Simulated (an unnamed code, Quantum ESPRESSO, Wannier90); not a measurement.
# Ballistic channels from Wannier functions: armchair graphene ribbon, 6 dimer lines, part 2 of 4

Aim: a Wannier model and the conductance steps that follow from it, for this wire: armchair graphene ribbon, 6 dimer lines.

Quantum ESPRESSO 7.5 and Wannier90 3.1.0; plane-wave DFT, PBE, GBRV ultrasoft pseudopotentials.

So far. Step 2 (Ground state): The run needed 18 iterations to bring the estimated error under 1e-07 Ry; the largest force on any atom, held or free, is 2.05 eV/Å.

**4. Neighbour list from wannier90 -pp**

Level of this step: maximally localised Wannier functions and ballistic conductance; plane-wave DFT, PBE, GBRV ultrasoft pseudopotentials (Wannier90).

The .win file sets projections and windows: states in the frozen window are kept exactly, the outer window gives room to disentangle.

The input, wan.win:

```
num_wann = 12
num_bands = 44
num_iter = 200
num_print_cycles = 20
conv_tol = 1e-8
conv_window = 5
guiding_centres = true
dis_num_iter = 1500
dis_conv_tol = 1e-8
dis_win_min = -10.9451
dis_win_max = 10.0549
dis_froz_max = -1.1451
dis_froz_min = -3.9451
search_shells = 120
fermi_energy = -1.9451

transport = true
transport_mode = bulk
one_dim_axis = z
dist_cutoff = 16.94
dist_cutoff_mode = one_dim
tran_win_min = -4.0
tran_win_max = 2.0
tran_energy_step = 0.02

bands_plot = true
bands_num_points = 96
begin kpoint_path
G 0.0 0.0 0.0 Z 0.0 0.0 0.5
end kpoint_path

begin projections
C:py
end projections

begin unit_cell_cart
ang
  16.0367157471 0.0000000000 0.0000000000
  0.0000000000 9.0000000000 0.0000000000
  0.0000000000 0.0000000000 4.2600000000
end unit_cell_cart

begin atoms_frac
  C  -0.1917094640 0.0000000000 0.0000000000
  C  -0.0383418930 0.0000000000 0.0000000000
  C  0.1150256790 0.0000000000 0.0000000000
  H  0.2505723700 0.0000000000 0.0387323944
  H  -0.2505723700 0.0000000000 0.1279342723
  C  -0.1150256790 0.0000000000 0.1666666667
  C  0.0383418930 0.0000000000 0.1666666667
  C  0.1917094640 0.0000000000 0.1666666667
  C  -0.1150256790 0.0000000000 0.5000000000
  C  0.0383418930 0.0000000000 0.5000000000
  C  0.1917094640 0.0000000000 0.5000000000
  H  -0.2505723700 0.0000000000 0.5387323944
  H  0.2505723700 0.0000000000 0.6279342723
  C  -0.1917094640 0.0000000000 0.6666666667
  C  -0.0383418930 0.0000000000 0.6666666667
  C  0.1150256790 0.0000000000 0.6666666667
end atoms_frac

mp_grid = 1 1 8
begin kpoints
  0.0 0.0 0.0000000000
  0.0 0.0 0.1250000000
  0.0 0.0 0.2500000000
  0.0 0.0 0.3750000000
  0.0 0.0 0.5000000000
  0.0 0.0 0.6250000000
  0.0 0.0 0.7500000000
  0.0 0.0 0.8750000000
end kpoints
```

The run is started by

```console
$ OMP_NUM_THREADS=1 wannier90.x -pp wan > wan.pp.log
```

The log of the run:

```text
+---------------------------------------------------+
             |                                                   |
             |                   WANNIER90                       |
             |                                                   |
             +---------------------------------------------------+
             |                                                   |
             |        Welcome to the Maximally-Localized         |
             |        Generalized Wannier Functions code         |
             |                             |
             |                                                   |
             |                                                   |
             |  Wannier90 Developer Group:                       |
             |    Giovanni Pizzi    (EPFL)                       |
             |    Valerio Vitale    (Cambridge)                  |
             |    David Vanderbilt  (Rutgers University)         |
             |    Nicola Marzari    (EPFL)                       |
             |    Ivo Souza         (Universidad del Pais Vasco) |
             |    Arash A. Mostofi  (Imperial College London)    |
             |    Jonathan R. Yates (University of Oxford)       |
             |                                                   |
             |  For the full list of Wannier90 3.x authors,      |
             |  please check the code documentation and the      |
             |  README on the GitHub page of the code            |
             |                                                   |
             |                                                   |
             |  Please cite                                      |
             |                                                   |
             |  [ref] "Wannier90 as a community code:            |
             |        new features and applications",            |
             |        G. Pizzi et al., J. Phys. Cond. Matt. 32,  |
             |        165902 (2020).                             |
             |            |
             |                                                   |
             |  in any publications arising from the use of      |
             |  this code. For the method please cite            |
             |                                                   |
             |  [ref] "Maximally Localized Generalised Wannier   |
             |         Functions for Composite Energy Bands"     |
             |         N. Marzari and D. Vanderbilt              |
             |         Phys. Rev. B 56 12847 (1997)              |
             |                                                   |
             |  [ref] "Maximally Localized Wannier Functions     |
             |         for Entangled Energy Bands"               |
             |         I. Souza, N. Marzari and D. Vanderbilt    |
             |         Phys. Rev. B 65 035109 (2001)             |
             |                                                   |
             |                                                   |
             | Copyright (c) 1996-2020                           |
             |        The Wannier90 Developer Group and          |
             |        individual contributors                    |
             |                                                   |
             |      Release: 3.1.0        5th March    2020      |
             |                                                   |
             | This program is free software; you can            |
             | redistribute it and/or modify it under the terms  |
             | of the GNU General Public License as published by |
             | the Free Software Foundation; either version 2 of |
             | the License, or (at your option) any later version|
             |                                                   |
             | This program is distributed in the hope that it   |
             | will be useful, but WITHOUT ANY WARRANTY; without |
             | even the implied warranty of MERCHANTABILITY or   |
             | FITNESS FOR A PARTICULAR PURPOSE. See the GNU     |
             | General Public License for more details.          |
             |                                                   |
             | You should have received a copy of the GNU General|
             | Public License along with this program; if not,   |
             | write to the Free Software Foundation, Inc.,      |
             | 675 Mass Ave, Cambridge, MA 02139, USA.           |
             |                                                   |
             +---------------------------------------------------+
[date or host left out]
             +---------------------------------------------------+

 ******************************************************************************
 * -> Using CODATA 2006 constant values                                       *
 *    (                      *
 * -> Using Bohr value from CODATA                                            *
 ******************************************************************************

 Running in serial (with parallel executable)

                                    ------
                                    SYSTEM
                                    ------

                              Lattice Vectors (Ang)
                    a_1    16.036716   0.000000   0.000000
                    a_2     0.000000   9.000000   0.000000
                    a_3     0.000000   0.000000   4.260000

                   Unit Cell Volume:     614.84768  (Ang^3)

                        Reciprocal-Space Vectors (Ang^-1)
                    b_1     0.391800   0.000000   0.000000
                    b_2     0.000000   0.698132   0.000000
                    b_3     0.000000   0.000000   1.474926

 *----------------------------------------------------------------------------*
 |   Site       Fractional Coordinate          Cartesian Coordinate (Ang)     |
 +----------------------------------------------------------------------------+
 | C    1  -0.19171   0.00000   0.00000   |   -3.07439   0.00000   0.00000    |
 | C    2  -0.03834   0.00000   0.00000   |   -0.61488   0.00000   0.00000    |
 | C    3   0.11503   0.00000   0.00000   |    1.84463   0.00000   0.00000    |
 | C    4  -0.11503   0.00000   0.16667   |   -1.84463   0.00000   0.71000    |
 | C    5   0.03834   0.00000   0.16667   |    0.61488   0.00000   0.71000    |
 | C    6   0.19171   0.00000   0.16667   |    3.07439   0.00000   0.71000    |
 | C    7  -0.11503   0.00000   0.50000   |   -1.84463   0.00000   2.13000    |
[...]
|  Iterations between using guiding centres  :                 1             |
 *----------------------------------------------------------------------------*
 *------------------------------- DISENTANGLE --------------------------------*
 |  Using band disentanglement                :                 T             |
 |  Total number of iterations                :              1500             |
 |  Mixing ratio                              :             0.500             |
 |  Convergence tolerence                     :         1.000E-08             |
 |  Convergence window                        :                 3             |
 *----------------------------------------------------------------------------*
 *-------------------------------- PLOTTING ----------------------------------*
 |  Plotting interpolated bandstructure       :                 T             |
 |   Number of K-path sections                :                 1             |
 |   Divisions along first K-path section     :                96             |
 |   Output format                            :           gnuplot             |
 |   Output mode                              :               s-k             |
 *----------------------------------------------------------------------------*
 |   K-space path sections:                                                   |
 |    From: G       0.000  0.000  0.000     To: Z       0.000  0.000  0.500   |
 *----------------------------------------------------------------------------*
 *------------------------------- TRANSPORT ----------------------------------*
 |  Transport mode                            :              bulk             |
 |   Hamiltonian from external files          :                 F             |
 |   System extended in                       :                 z             |
 |   Centre of the unit cell to which WF are translated (fract. coords):      |
 |                                       0.000000,    0.000000,    0.000000   |
 |  Fermi energy (eV)                         :            -1.945             |
 *----------------------------------------------------------------------------*

 *---------------------------------- K-MESH ----------------------------------*
 +----------------------------------------------------------------------------+
 |                    Distance to Nearest-Neighbour Shells                    |
 |                    ------------------------------------                    |
 |          Shell             Distance (Ang^-1)          Multiplicity         |
 |          -----             -----------------          ------------         |
 |             1                   0.184366                      2            |
 |             2                   0.368732                      2            |
 |             3                   0.391800                      2            |
 |             4                   0.433010                      4            |
 |             5                   0.538024                      4            |
 |             6                   0.553097                      2            |
 |             7                   0.677808                      4            |
 |             8                   0.698132                      2            |
 |             9                   0.722066                      4            |
 |            10                   0.737463                      2            |
 |            11                   0.783600                      2            |
 |            12                   0.789526                      4            |
 |            13                   0.800559                      4            |
 |            14                   0.804997                      4            |
 |            15                   0.821514                      8            |
 |            16                   0.835080                      4            |
[...]
|           113                   1.907101                      8            |
 |           114                   1.918276                      4            |
 |           115                   1.941289                      8            |
 |           116                   1.946085                      8            |
 |           117                   1.947632                      8            |
 |           118                   1.959000                      2            |
 |           119                   1.963330                      8            |
 |           120                   1.967656                      4            |
 +----------------------------------------------------------------------------+
 | The b-vectors are chosen automatically                                     |
 | SVD found small singular value, Rejecting this shell and trying the next   |
 | SVD found small singular value, Rejecting this shell and trying the next   |
 | SVD found small singular value, Rejecting this shell and trying the next   |
 | The following shells are used:   1,  3,  8                                 |
 +----------------------------------------------------------------------------+
 |                        Shell   # Nearest-Neighbours                        |
 |                        -----   --------------------                        |
 |                          1               2                                 |
 |                          3               2                                 |
 |                          8               2                                 |
 +----------------------------------------------------------------------------+
 | Completeness relation is fully satisfied [Eq. (B1), PRB 56, 12847 (1997)]  |
 +----------------------------------------------------------------------------+
 |                  b_k Vectors (Ang^-1) and Weights (Ang^2)                  |
 |                  ----------------------------------------                  |
 |            No.         b_k(x)      b_k(y)      b_k(z)        w_b           |
 |            ---        --------------------------------     --------        |
 |             1         0.000000    0.000000    0.184366    14.709890        |
 |             2         0.000000    0.000000   -0.184366    14.709890        |
 |             3         0.391800    0.000000    0.000000     3.257175        |
 |             4        -0.391800    0.000000    0.000000     3.257175        |
 |             5         0.000000    0.698132    0.000000     1.025877        |
 |             6         0.000000   -0.698132    0.000000     1.025877        |
 +----------------------------------------------------------------------------+
 |                           b_k Directions (Ang^-1)                          |
 |                           -----------------------                          |
 |            No.           x           y           z                         |
 |            ---        --------------------------------                     |
 |             1         0.000000    0.000000    0.184366                     |
 |             2         0.391800    0.000000    0.000000                     |
 |             3         0.000000    0.698132    0.000000                     |
 +----------------------------------------------------------------------------+

 *============================================================================*

 Starting a new Wannier90 calculation ...

 Exiting... wan.nnkp written.
```

Hardware: 1 MPI rank of Arm Neoverse V2, shared host.

**5. Overlaps and projections**

pw2wannier90.x computes the overlaps between neighbouring k-points and the projections.

The input, wan.p2w.in:

```
&inputpp
  prefix = 'nscf'
  outdir = './out'
  seedname = 'wan'
  write_mmn = .true.
  write_amn = .true.
  write_unk = .false.
/
```

The run is started by

```console
$ OMP_NUM_THREADS=1 mpirun -n 2 pw2wannier90.x -in wan.p2w.in > wan.p2w.out
```

The log of the run:

```text
[banner, memory and clock lines left out]
Program PW2WANNIER v.7.5 starts

          URL

     Reading nscf_save data

     ./out/nscf.save/

     IMPORTANT: XC functional enforced from input :
     Exchange-correlation= PBE
                           (   1   4   3   4   0   0   0)
     Any further DFT definition will be discarded
     Please, verify this is what you really want

     negative rho (up, down):  9.259E-04 0.000E+00
     Reading collected, re-writing distributed wavefunctions

      Spin CASE ( default = unpolarized )

  Wannier mode is: standalone

  -----------------
  *** Reading nnkp
  -----------------

  Checking info from wannier.nnkp file

  - Real lattice is ok
  - Reciprocal lattice is ok
  - K-points are ok
  - Number of wannier functions is ok ( 12)
  - All guiding functions are given

  Projections:
   -0.191710    0.000000    0.000000  1  3  1    1.000000
   -0.038340    0.000000    0.000000  1  3  1    1.000000
    0.115030    0.000000    0.000000  1  3  1    1.000000
   -0.115030    0.000000    0.044274  1  3  1    1.000000
    0.038340    0.000000    0.044274  1  3  1    1.000000
    0.191710    0.000000    0.044274  1  3  1    1.000000
   -0.115030    0.000000    0.132820  1  3  1    1.000000
    0.038340    0.000000    0.132820  1  3  1    1.000000
    0.191710    0.000000    0.132820  1  3  1    1.000000
   -0.191710    0.000000    0.177095  1  3  1    1.000000
   -0.038340    0.000000    0.177095  1  3  1    1.000000
    0.115030    0.000000    0.177095  1  3  1    1.000000

  Reading data about k-point neighbours

  All neighbours are found

  Opening pp-files

  *** Compute  A projections

  Number of local k points =        8
       1       2       3       4       5       6       7       8
  AMN calculated

  ---------------
  *** Compute  M
  ---------------

  Number of local k points =        8
       1       2       3       4       5       6       7       8
  MMN calculated

  *** Orbital terms are not computed

  *** SHC terms are not computed

  ----------------
  *** Write bands
  ----------------

  *** Plot info is not printed

  *** Parity info is not printed

  ------------
  *** Stop pp
  ------------

     Internal routines:
```

The job ended (2 MPI ranks).

(Continued in part 3 of 4.)

[Logs are printed without paths, hosts, clocks, repeated set-up lines and the standing remarks that a program may print on its own settings, such as how far it seeks lower states.]

[Hosts, paths, dates, database ids (printed as entryN), source tags and the programs' standing remarks are cut or masked in the printed files.]

[Maps of the electrostatic potential energy from the unnamed code leave out the sawtooth potential of an applied field or a dipole correction, so their vacuum need not be flat; planar profiles and work functions include it.]
